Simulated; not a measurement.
## YHg (CsCl-type structure)

The computed numbers are results of PBE, scalar-relativistic (no spin polarisation) in a plane-wave PAW code at 420 eV, Γ-centred 10×10×10 mesh, 0.05 eV Gaussian smearing; PAW files: the program's generated set soft_2.

Space group Pm-3m (No. 221). a = 3.728 Å, b = 3.728 Å, c = 3.728 Å, α = 90.00°, β = 90.00°, γ = 90.00°
| atom | site | symmetry | x | y | z |
| --- | --- | --- | --- | --- | --- |
| Y | 1a | m-3m | 0.0000 | 0.0000 | 0.0000 |
| Hg | 1b | m-3m | 0.5000 | 0.5000 | 0.5000 |

The start was a prototype's sites filled with these elements; the Crystallography Open Database holds the compound in this structure.

Which orbitals carry the states at the Fermi level, and how many states are there?

Within 0.1 eV of it: Y 4d 95 % (shares among the projected shells). The Fermi level sits on a steep edge: the density of states is 1.6, 1.9 and 4.6 states/eV per cell at −0.1, 0 and +0.1 eV.

Density of states (tetrahedra, averaged over 0.5 eV; states/eV per cell of 2 atoms; energy in eV from the Fermi level; projections on Löwdin-orthogonalised atomic orbitals, summed over sites):

```
    E  total  Y 4d  Hg 6s  Y 5s  Hg 5d  Y 4p
-6.60   0.93  0.01   0.14  0.10   0.66  0.00
-6.10   0.42  0.03   0.21  0.12   0.04  0.01
-5.60   0.59  0.07   0.33  0.13   0.05  0.01
-5.10   1.07  0.20   0.65  0.10   0.10  0.01
-4.60   0.93  0.32   0.49  0.03   0.07  0.01
-4.10   0.28  0.12   0.14  0.00   0.01  0.00
-3.60   0.10  0.05   0.05  0.00   0.00  0.00
-3.10   0.18  0.07   0.02  0.07   0.00  0.00
-2.60   0.30  0.11   0.02  0.14   0.01  0.00
-2.10   0.50  0.21   0.03  0.20   0.01  0.00
-1.60   1.41  0.83   0.03  0.33   0.03  0.01
-1.10   1.47  0.87   0.04  0.26   0.03  0.00
-0.60   1.20  0.73   0.04  0.06   0.02  0.00
-0.10   2.21  1.74   0.04  0.02   0.05  0.01
 0.40   0.97  0.83   0.03  0.00   0.02  0.00
 0.90   2.55  2.11   0.06  0.14   0.04  0.00
 1.40   2.29  1.75   0.08  0.18   0.03  0.00
 1.90   1.71  1.28   0.03  0.11   0.02  0.00
 2.40   1.68  1.26   0.04  0.07   0.03  0.00
 2.90   2.62  2.25   0.02  0.05   0.06  0.00
 3.40   1.31  0.93   0.09  0.08   0.02  0.00
 3.90   1.10  0.49   0.19  0.12   0.01  0.00
```

With 31 valence electrons in the calculation's cell and no magnetic order, the bands, two electrons each, can't all be full or empty: band theory demands a metal. (Only strong correlation, outside this picture, could make a Mott insulator of it.)

These numbers lack spin–orbit coupling. The relaxed cell is 4 % larger in volume than the cell of this structure in the Crystallography Open Database (24.92 Å³/atom, 1963).

Cost: the PBE single point behind this (2 atoms in its input) needed 10 s (wall time) on 2 threads of Arm Neoverse V1, with a peak memory of 0.37 GiB. Launch command: `dft run input.yaml --threads 2 --pin off --max-ram 2662MiB --backend cpu --events-out ev --progress --plain --runs-dir out`. The host was shared with other jobs. The program was a development build.
